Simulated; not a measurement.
**PtS (zincblende): other levels of theory at one geometry**

An exercise on one series of results from a longer session: the logs are not shown, and one member is left open.

Program: an electronic-structure code. Level of theory: DFT at several levels, plane waves, PAW. These are calculated values, not measurements.

1 further run of the same task is left out (set aside as unsound or not needed). Runs told in other sessions of the task aren't counted.

### The system as given

The structure is cubic, space group F-43m (No. 216). Conventional cell: a = 5.416 Å, b = 5.416 Å, c = 5.416 Å, α = 90.00°, β = 90.00°, γ = 90.00°. Pt (site symmetry -43m) is surrounded by 4 S at 2.35 Å. S (site symmetry -43m) has 4 Pt at 2.35 Å in its first shell of neighbours.

As a file:

```cif
data_structure
_symmetry_space_group_name_H-M 'P 1'
_symmetry_Int_Tables_number 1
_cell_length_a 3.8299
_cell_length_b 3.8299
_cell_length_c 3.8299
_cell_angle_alpha 60.000
_cell_angle_beta 60.000
_cell_angle_gamma 60.000
_cell_volume 39.72
loop_
_atom_site_label
_atom_site_type_symbol
_atom_site_fract_x
_atom_site_fract_y
_atom_site_fract_z
_atom_site_occupancy
Pt1 Pt 0.00000 0.00000 0.00000 1
S1 S 0.25000 0.25000 0.25000 1
```

This cell comes from an earlier session at PBE: 19.862 Å³/atom at -0.03 GPa, on a 10×10×10 mesh, a metal on this mesh, no moment left.

Levels to run: PBE+SOC, moments along [001]; r²SCAN; PBEsol; LDA. Hardware: 2 threads of Arm Neoverse V2, shared host.

The first run:

input.yaml

```yaml
crystal:
  lattice:
    - [0.0, 2.7081374049, 2.7081374049]
    - [2.7081374049, 0.0, 2.7081374049]
    - [2.7081374049, 2.7081374049, 0.0]
  atoms:
    - { symbol: Pt, position: [0.0, 0.0, 0.0], spin: 2.0, spin_axis: [0.0, 0.0, 1.0] }
    - { symbol: S, position: [0.25, 0.25, 0.25] }
basis:
  ecutwfc: 420
  ecutrho_ratio: 4
kpoints:
  mp_grid: { grid: [10, 10, 10] }
hamiltonian:
  xc: pbe
scf:
  occupations: { method: gaussian, width: 0.05 }
output:
  forces: true
  stress: true
  eigenvalues: true
  populations: true
  dos: { projected: true, de: 0.02 }
  write_density: true
  write_potential: true
  elf: true
  volumetric_format: npy
magnetization:
  noncollinear: true
  spin_orbit: true
```

Run with:

```sh
$ dft run input.yaml --threads 2 --pin off --max-ram 2662MiB --backend cpu --events-out ev --progress --plain --runs-dir out
```

Among the steps run: PBE+SOC, moments along [001]; r²SCAN; PBEsol; LDA.

One of the session's tables, all rows but one given; the rest of the session is left out.

| level | pressure (GPa) |
| --- | --- |
| PBE | 0.0 |
| LDA | -7.7 |
| PBEsol | ? |
| PBE+SOC, moments along [001] | 0.1 |
| r²SCAN | -2.9 |

**Question.** Estimate the row for PBEsol.

**Answer.** pressure (GPa): -5.1. In the column «pressure (GPa)» it lies between LDA (-7.7) and r²SCAN (-2.9).

Total energies of different levels have different zeros and can't be compared.

Limits of these values: Warnings in the runs' records: seeded moment not kept, stress scf threshold loose, stability check not made.

Time and hardware: 5 timed runs behind this (inputs of 2 atoms) needed 3.1 to 52 s of wall time each (median 14 s), on 2 threads of Arm Neoverse V2. Among them: LDA single point, 3.1 s; PBEsol single point, 3.5 s; r2SCAN single point, 14 s; PBE single point with spin-orbit coupling, 52 s. Each time covers all that its run computed. The machines were shared with other jobs. The program was a development build.
